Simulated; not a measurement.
All numbers below come from DFT PBE, scalar-relativistic, plane waves, PAW. Settings: cutoff 420 eV, Γ-centred meshes spaced at most about 0.3 Å⁻¹ (2π included), Gaussian smearing. No spin polarisation.

Temperature and zero-point effects are left out.

Compare these two cells of HfZr2Se6, each relaxed at this level.

A.

```
CELL_PARAMETERS angstrom
3.78972 0.00000 0.00000
-1.89486 3.28199 0.00000
0.00000 0.00000 20.81599
ATOMIC_POSITIONS crystal
Zr 0.00000 0.00000 0.83443
Zr 0.00000 0.00000 0.16557
Hf 0.00000 0.00000 0.50000
Se 0.33333 0.66667 0.91067
Se 0.33333 0.66667 0.24180
Se 0.33333 0.66667 0.57535
Se 0.66667 0.33333 0.08933
Se 0.66667 0.33333 0.42465
Se 0.66667 0.33333 0.75820
```

B.

```
CELL_PARAMETERS angstrom
6.56357 0.00000 0.00000
-3.28178 5.68421 0.00000
0.00000 0.00000 6.94119
ATOMIC_POSITIONS crystal
Zr 0.33333 0.66667 0.00000
Zr 0.66667 0.33333 0.00000
Hf 0.00000 0.00000 0.00000
Se 0.33114 0.00000 0.22779
Se 0.00000 0.33114 0.22779
Se 0.66886 0.66886 0.22779
Se 0.66886 0.00000 0.77221
Se 0.33114 0.33114 0.77221
Se 0.00000 0.66886 0.77221
```

**Question.** Which placement of the atoms is lower in energy, and by how much?

**Answer.** They are level within the accuracy (under 1 meV/atom apart). The two share one framework of sites and differ in which element sits where. A has Zr and Hf ordered on cadmium iodide sites, space group P-3m1 (No. 164), 28.8 Å³/atom and a gap of 0.42 eV on its mesh; B has Zr and Hf ordered on cadmium iodide sites, space group P-31m (No. 162), 28.8 Å³/atom and a gap of 0.45 eV. Counting Se atoms around Hf and Zr (those within 1.25 times the shortest such distance or 1.15 times the sum of covalent radii), A and B both have Hf 6, Zr 6. In A, Zr has 6 Se at 2.70 Å; around Hf lie 6 Se at 2.69 Å; Se on its first site has 3 Zr at 2.70 Å; 2 more sites not described. In B, Zr has 6 Se at 2.71 Å, 3 Zr at 3.79 Å and 3 Hf at 3.79 Å; Hf has 6 Se at 2.69 Å and 6 Zr at 3.79 Å; Se is surrounded by 1 Hf at 2.69 Å and 2 Zr at 2.71 Å. Both come from invented guesses. Shaken at random and relaxed again, A came back.

No dispersion correction is applied, so the spacing and binding between layers, chains or molecules are poorly described (P-3m1, P-31m), and this can change margins and order among such cells. These runs have no spin–orbit coupling, which can matter for Hf. Kohn–Sham gaps at this level usually fall short of measured ones. Cells without such a test can be saddle points.
